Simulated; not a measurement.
Level of theory: DFT PBE, scalar-relativistic, plane waves, PAW. Settings: cutoff 420 eV, Γ-centred meshes spaced at most about 0.3 Å⁻¹, and about 0.25 Å⁻¹ or finer for metals (2π included), Gaussian smearing. No spin polarisation.

These are static total energies at zero pressure.

Task: Order these relaxed structures of HfAl₂N₃ by energy, lowest first, with the energy over the lowest of them.
A.

```
CELL_PARAMETERS angstrom
-1.52475 1.52475 6.41396
1.52475 -1.52475 6.41396
1.52475 1.52475 -6.41396
ATOMIC_POSITIONS crystal
Hf 0.00000 0.00000 0.00000
Al 0.67188 0.67188 0.00000
Al 0.32812 0.32812 0.00000
N 0.17539 0.17539 0.00000
N 0.82461 0.82461 0.00000
N 0.50000 0.50000 0.00000
```

B.

```
CELL_PARAMETERS angstrom
2.97154 0.00000 0.00000
-1.48577 2.57343 0.00000
0.00000 0.00000 15.78768
ATOMIC_POSITIONS crystal
Hf 0.66667 0.33333 0.91316
Hf 0.33333 0.66667 0.08684
Al 0.66667 0.33333 0.25850
Al 0.66667 0.33333 0.58046
Al 0.33333 0.66667 0.74150
Al 0.33333 0.66667 0.41954
N 0.00000 0.00000 0.66172
N 0.00000 0.00000 0.00000
N 0.00000 0.00000 0.33828
N 0.00000 0.00000 0.82080
N 0.00000 0.00000 0.17920
N 0.00000 0.00000 0.50000
```

Result: A (0 meV/atom), B (209 meV/atom). Forms: A I4/mmm; B P-3m1. Counting N atoms around Al and Hf (those within 1.25 times the shortest such distance or 1.15 times the sum of covalent radii; a plus sign parts nearer from farther groups): A has Hf 6, Al 1+5; B has Hf 6, Al 6. Both come from invented guesses. The lowest form computed isn't among them: it has Hf and Al ordered on rock salt sites, space group P-3m1 (No. 164), 9.6 Å³/atom and lies 111 meV/atom below the best shown.

Spin–orbit coupling, which can matter for Hf, is left out. A magnetic state wasn't ruled out in cells without spin, among them I4/mmm. Cells relaxed within their symmetry can be saddle points. Some types were kept out of the candidates beforehand, so the set may lack a known form.
